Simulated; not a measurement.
input.yaml

```yaml
crystal:
  lattice:
    - [5.1975967075, 0.0, 0.0]
    - [-2.5987983537, 4.5012507873, 0.0]
    - [0.0, 0.0, 3.1496445142]
  atoms:
    - { symbol: Mg, position: [1.0, 0.0, 0.0] }
    - { symbol: Mg, position: [0.3333333333, 0.6666666667, 0.5] }
    - { symbol: Mg, position: [0.6666666667, 0.3333333333, 0.5] }
hamiltonian:
  xc: lda
  pseudopotentials:
    kind: paw
    paw:
      Mg: "pseudopotentials/Mg.paw"
basis:
  ecutwfc: 420
  fft_grid_basis: typed
kpoints:
  mp_grid: { grid: [8, 8, 12], shift: [0, 0, 0] }
magnetization:
  spin_polarized: false
scf:
  occupations: { method: fermi_dirac, width: 0.1 }
  lower_state_search: "off"
output:
  stress: true
  write_density: true
  write_potential: true
  elf: true
  volumetric_format: npy
```

and its output:

```
Warning: the record states the generating functional pbe (its physics header spells it `PBE`), which answers neither for hamiltonian.xc's functional nor for the lda family's — results may be inconsistent (PPs are generated against a specific XC)
Engine: dft, x86_64-unknown-linux-gnu
Pseudopotentials: kind: paw
Pseudopotential: Mg, paw, valence charge 10, recommended cutoff 420 eV (normal) 
Functional definition: SPW92
  exchange = slater_x
  correlation = pw_c
Crystal: 3 atoms, lattice volume = 73.688 Å³
Basis set: ecut = 420 eV, 1421 PW (Γ)
Bands: 19, of which v1, the nominal top of the filled ones, is band 15 counted from 1 (14 counted from 0)
Symmetry: 24 space group operations
Space group: P6/mmm (ITA 191), of the structure as read, at distance tolerance 4.2e-5 Å
k-points: 70 of 768
Non-local potential: Mg, projectors of the file, l = 0: 3, l = 1: 2, l = 2: 1
PAW form: soft (Blöchl's): semilocal exchange-correlation on the pseudo side does not see the compensation charge
PAW frozen core: Mg, regenerated for the run's functional, and the local potential with it (the file was generated under x = pbe(κ = 0.804, μ = 0.2195149727645171), c = pbe(β = 0.06672455060314922))
PAW one-centre angular grid: Mg, 110 points (default); XC on 64 Gauss nodes
Initial density: superposition of atomic densities (neutral atoms: chi_scale 0, normalization atom), corrected by the library's trained network
Initial wavefunctions: pseudopotential atomic-orbital guess
Functional: x = slater, c = lda
SCF iter   1: F=—  HF=-5704.577609 eV  |F-HF|=—  |Δ(HF+E_count)|=         —  Δρ=5.80e-3  dr2=9.49e-3  ethr=1.77e-3  ⟨swp⟩=5.5  Hψ=5933  notcnv=0
SCF iter   2: F=—  HF=-5704.566900 eV  |F-HF|=—  |Δ(HF+E_count)|=   1.07e-2  Δρ=2.49e-3  dr2=2.63e-3  ethr=3.16e-5  ⟨swp⟩=2.0  Hψ=2770  notcnv=0
SCF iter   3: F=—  HF=-5704.566067 eV  |F-HF|=—  |Δ(HF+E_count)|=   8.33e-4  Δρ=4.12e-4  dr2=1.33e-4  ethr=8.75e-6  ⟨swp⟩=2.0  Hψ=2179  notcnv=0
SCF iter   4: F=—  HF=-5704.566086 eV  |F-HF|=—  |Δ(HF+E_count)|=   1.90e-5  Δρ=8.78e-5  dr2=1.27e-5  ethr=4.44e-7  ⟨swp⟩=2.2  Hψ=1667  notcnv=0
SCF iter   5: F=—  HF=-5704.566081 eV  |F-HF|=—  |Δ(HF+E_count)|=   4.86e-6  Δρ=2.28e-5  dr2=2.48e-7  ethr=4.25e-8  ⟨swp⟩=2.0  Hψ=1544  notcnv=0
SCF iter   6: F=-5704.566081 eV  HF=-5704.566081 eV  |F-HF|=2.09e-8  |Δ(HF+E_count)|=   6.48e-8  Δρ=5.13e-6  dr2=8.46e-9  ethr=3.33e-10  ⟨swp⟩=8.8  Hψ=9005  notcnv=0
SCF 1 converged in 6 iterations: F = -5704.566081 eV  dr2 = 8.46e-9
SCF converged after 6 iterations
Free energy (F): -5704.566081 eV
Harris-Foulkes:  -5704.566081 eV  (|F-HF|=2.09e-8)
Internal energy: -5704.522826 eV  (E = F + TS)
E sigma→0 (E₀):  -5704.544454 eV
Entropy (-TS):   -0.043255 eV (-14.418 meV/atom)
Fermi energy:    4.966576 eV
--- Per-component energies (eV) ---
  E_band       = -1092.523927
  E_kinetic    = 224.257112
  E_local      = -4946.471031  (includes V_loc(G=0)·N_el)
  E_nonlocal   = 290.151473
  E_hartree    = 1768.236153
  E_xc         = -83.616839
  E_vxc        = -108.690966  (∫ρ·V_xc dr)
  E_paw        = -814.819451  (= ΣΔE_a)
  E_vpaw       = -88.238015  (= ΣTr[D̂ρ^β])
  E_aug_tail   = 0.000001  (compensation charges beyond the density's cutoff)
  E_ewald      = -2142.711683
  E_core_change = 0.451438  (= ΣΔE_core)
  E_smearing   = -0.043255  (= −TS)
  E_closure    = -0.000000  (closes the sum)
  Σ components = -5704.566081   (vs F -5704.566081, Δ=0.00e0)
--- Stress (GPa, compression-positive) ---
       -3.420053      -0.000000       0.000000
       -0.000000      -3.420053       0.000000
        0.000000       0.000000      -3.309914
  P = ⅓ Tr σ = -3.3833 GPa (-33.833 kbar)
--- Band table (eV; the first three rows and the last of 70) ---
  k-point 0: bands = ["-70.5831", "-70.5067", "-70.5030", "-38.0104", "-38.0104", "-37.9960", "-37.9421", "-37.9421", "-37.9268", "-37.9227", "-37.9191", "-37.9191", "-1.7103", "5.2274", "5.2274", "5.2836", "5.2836", "6.0163", "6.0569"]
  k-point 1: bands = ["-70.5830", "-70.5066", "-70.5029", "-38.0103", "-38.0103", "-37.9973", "-37.9419", "-37.9419", "-37.9281", "-37.9240", "-37.9190", "-37.9190", "-1.6047", "5.3234", "5.3234", "5.3805", "5.3805", "6.1095", "6.1582"]
  k-point 2: bands = ["-70.5828", "-70.5064", "-70.5027", "-38.0099", "-38.0099", "-38.0008", "-37.9416", "-37.9416", "-37.9317", "-37.9274", "-37.9188", "-37.9188", "-1.2887", "5.6114", "5.6114", "5.6712", "5.6712", "6.3566", "6.4579"]
  k-point 69: bands = ["-70.5819", "-70.5039", "-70.5034", "-38.0155", "-38.0086", "-38.0084", "-37.9441", "-37.9435", "-37.9420", "-37.9310", "-37.9271", "-37.9157", "3.8240", "4.1206", "4.1449", "4.3857", "4.8988", "5.2493", "9.8991"]
```

Timing: the run behind this (3 atoms in its input) took 1.9 s of wall time on 2 threads of Intel Xeon Platinum 8488C (Sapphire Rapids). The host was shared, so the time is rough. The program was a development build.
